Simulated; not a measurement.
Method: PBE, scalar-relativistic; no spin polarisation; PAW, 420 eV, Γ-centred 10×10×10 mesh, 0.05 eV Gaussian smearing. The datasets are the program's generated set soft_2.

A crystal of composition XAs, relaxed at this level of theory, gives this pattern between 10° and 80°.

Cu Kα1 powder pattern (kinematic, no thermal factors).
```csv
2θ (°),relative intensity
27.94,39
37.95,100
49.43,31
51.66,9
57.73,5
59.75,9
63.96,21
74.30,18
79.38,4
```

Which lattice and cell does the pattern come from?

Hexagonal, space group P-6m2 (No. 187), a = 3.685 Å, b = 3.685 Å, c = 3.536 Å, α = 90.00°, β = 90.00°, γ = 120.00°. The line positions fix the lattice at most, not the space group, and lines under 1 % of the strongest aren't listed; this is the group of the computed cell.

A compound XAs has these computed properties.

```yaml
Band_gap: zero (metallic)
Density_of_states_at_the_Fermi_level: 1.7 states/(eV·atom)
Bader_charges: X 1.43; As -1.43 e
Formation_energy_from_the_elements_0_K_uncorrected: -1.00 eV/atom
Bulk_modulus_Birch–Murnaghan: 110 GPa
Pressure_derivative_B0′: 4.0
```

Sites: X on 1a, As on 1f.

Which element is X?
A. Sr
B. Nb
C. Mo
D. Zr

D. X is Zr, so the compound is ZrAs.

The start was a prototype's sites filled with these elements. The Crystallography Open Database lists the compound in space group P63/mmc, so this is a trial structure.

The cell is a metal with an odd number of electrons, and spin polarisation wasn't tried.

Wall time of the runs with 2 atoms in the input, where recorded: PBE fixed-volume relaxation (7 runs), 11 to 14 s each; PBE single point, 18 s. They ran on 2 threads of Arm Neoverse V2. Launch command: `dft run input.yaml --threads 2 --pin off --max-ram 2662MiB --backend cpu --events-out ev --progress --plain --runs-dir out`. This isn't a like-for-like benchmark. The hosts were shared, and the program was a development build.
